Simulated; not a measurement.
Relaxing an invented Ga₂Te₂O structure

Method: DFT PBE, scalar-relativistic, plane waves, PAW. Cutoff 420 eV, Gaussian smearing, Γ-centred meshes. Cell and atoms relax first on a coarse mesh, the cell is then made exact in the group found at 0.06 to 0.08 Å, and last on a converged mesh; the steps can't lower the symmetry of their start. No spin polarisation.

This trial cell of Ga₂Te₂O was written down by chemical analogy (Cmc2_1, No. 36). Its size is a guess.

Space group Cmc2_1 (No. 36). a = 10.600 Å, b = 7.000 Å, c = 6.000 Å, α = 90.00°, β = 90.00°, γ = 90.00°
```
atom  site  symmetry       x       y       z
  Ga    8b         1  0.1760  0.1510  0.7810
  Te    8b         1  0.2190  0.8780  0.6300
   O    4a       m.. 0.5000  0.7140  0.7310
```

Energies over the elements count from the elements' standard structures at the same level (O₂ as a molecule), with no fitted energy shifts.

Question: Describe the relaxed structure.

Answer: The symmetry stays Cmc2_1 (No. 36). The volume per atom grows by 29.7 %, from 22.3 to 28.9 Å³. The shortest distance goes from 1.94 Å (Ga–O) to 1.82 Å (Ga–O). The end is written in a standard setting, so origin, axes and order of atoms can differ from the start's. Conventional cell: a = 11.585 Å, b = 7.260 Å, c = 6.866 Å. Ga has 1 O at 1.82 Å and 3 Te at 2.66–2.71 Å; around Te lie 3 Ga at 2.66–2.71 Å; O is surrounded by 2 Ga at 1.82 Å.

```
Ga Te O
1.0
     5.79249   -3.63009    0.00000
     5.79249    3.63009    0.00000
     0.00000    0.00000    6.86611
Ga Te O
4 4 2
Direct
  0.30612 0.97537 0.23114
  0.02463 0.69388 0.23114
  0.97537 0.30612 0.73114
  0.69388 0.02463 0.73114
  0.96485 0.34921 0.33771
  0.65079 0.03515 0.33771
  0.03515 0.65079 0.83771
  0.34921 0.96485 0.83771
  0.24860 0.75140 0.30931
  0.75140 0.24860 0.80931
```

Question: Give its energy and gap.

Answer: The energy over the elements is −0.683 eV/atom and the gap on the 6×6×4 mesh of the 10-atom cell is 1.51 eV.

The last run used Gaussian smearing of 0.02 eV. Spin–orbit coupling, which can matter for Te, is left out. Kohn–Sham gaps at this level usually fall short of measured ones. The missing spin–orbit coupling can work the other way here. The reference form of Te is held partly by dispersion forces, which this level lacks. Symmetry constrained the relaxation, so the result can be a saddle point. Another cell of the same search, in P-1, lies 48 meV/atom lower, so this cell isn't the stable form at this level.

Time and hardware: 3 of the runs behind this (PBE cell relaxation; inputs of 10 atoms) took 73 s to 4.8 min of wall time each, on one thread of Intel Xeon Platinum 8488C (Sapphire Rapids). Launch command: `dft run input.yaml --threads 1 --pin off --max-ram 2560MiB --backend cpu --events-out ev --progress --plain --runs-dir out`. The hosts were shared with other jobs. The program was a development build.
